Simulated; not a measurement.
**Ru vacancy in YbSi2Ru2**

All numbers are calculated (PBE, no spin polarisation, no spin-orbit coupling; PAW set soft_2, 420 eV, k-mesh 3×3×3), not measured.

The relaxed host crystal (no gap at this level of theory):

```xyz
5
Lattice="-2.0897 2.0897 4.8096 2.0897 -2.0897 4.8096 2.0897 2.0897 -4.8096" Properties=species:S:1:pos:R:3 pbc="T T T"
Yb    0.0000    0.0000    0.0000
Ru    0.0000    2.0897    2.4048
Ru    2.0897    0.0000    2.4048
Si    0.0000    0.0000    3.5378
Si    0.0000    0.0000    6.0813
```

Supercell of 25 atoms, rows of the matrix [[-1,-2,-2],[-1,1,-1],[2,0,1]] times the cell vectors; Ru vacancy at (0.750, 0.250, 0.500) in fractions of the cell above. Atoms are relaxed at the host's cell.

Distances from the empty Ru site (Å), by shell of the perfect crystal:

```
shell  perfect crystal  relaxed, charge 0
 4 Si             2.38               2.35
 4 Ru             2.96               2.96
 4 Yb             3.19               3.14
```

```
charge  gap of the cell on the mesh (eV)
     0                              0.00
```

Formation energy of the neutral defect: 2.19 eV, taking atoms from and to the elements' standard states (no corrections for gases), so it belongs to those chemical potentials alone.

Relaxed cell at charge 0:

```
YbSi2Ru2 V_Ru charge 0
1.0
    -6.2691   -2.0897   -4.8096
     2.0897   -6.2691    4.8096
    -2.0897    6.2691    4.8096
Yb Ru Si
5 9 10
Direct
  0.4018 0.7954 0.5962
  0.2000 0.4000 0.8000
  0.9982 0.9943 0.9936
  0.6008 0.2064 0.4046
  0.7992 0.6038 0.2057
  0.5006 0.2498 0.7499
  0.3001 0.8508 0.9502
  0.8994 0.0493 0.3492
  0.0999 0.4501 0.1507
  0.5015 0.7502 0.2492
  0.2990 0.3513 0.4498
  0.1010 0.9508 0.6523
  0.7000 0.1500 0.0500
  0.8985 0.5477 0.8487
  0.7999 0.9619 0.5634
  0.6001 0.5635 0.7620
  0.4037 0.1726 0.9737
  0.9963 0.3699 0.3689
  0.2000 0.7689 0.1689
  0.7989 0.2263 0.8301
  0.6011 0.8311 0.0274
  0.4015 0.4380 0.2381
  0.9985 0.6366 0.6365
  0.2000 0.0311 0.4311
```

Caveats: 4f shell without a U, which puts 4f levels too near the Fermi level; small supercell, so energies and levels can be off by tenths of an eV; the atoms kept the symmetry of the start, so a distorted state could lie lower.

Wall time of the runs, where recorded: PBE single point (25 atoms), 2.7 s; PBE cell relaxation (5 atoms), 15 s; PBE relaxation (24 atoms), 19 s. They ran on 8 threads of AMD EPYC 9R45 (Zen 5). Launch command: `dft run input.yaml --threads 8 --pin off --max-ram 14336MiB --backend cpu --events-out ev --progress --plain --runs-dir out`. The times give a sense of scale, and aren't a controlled comparison. The machines were shared, and the program was a development build.
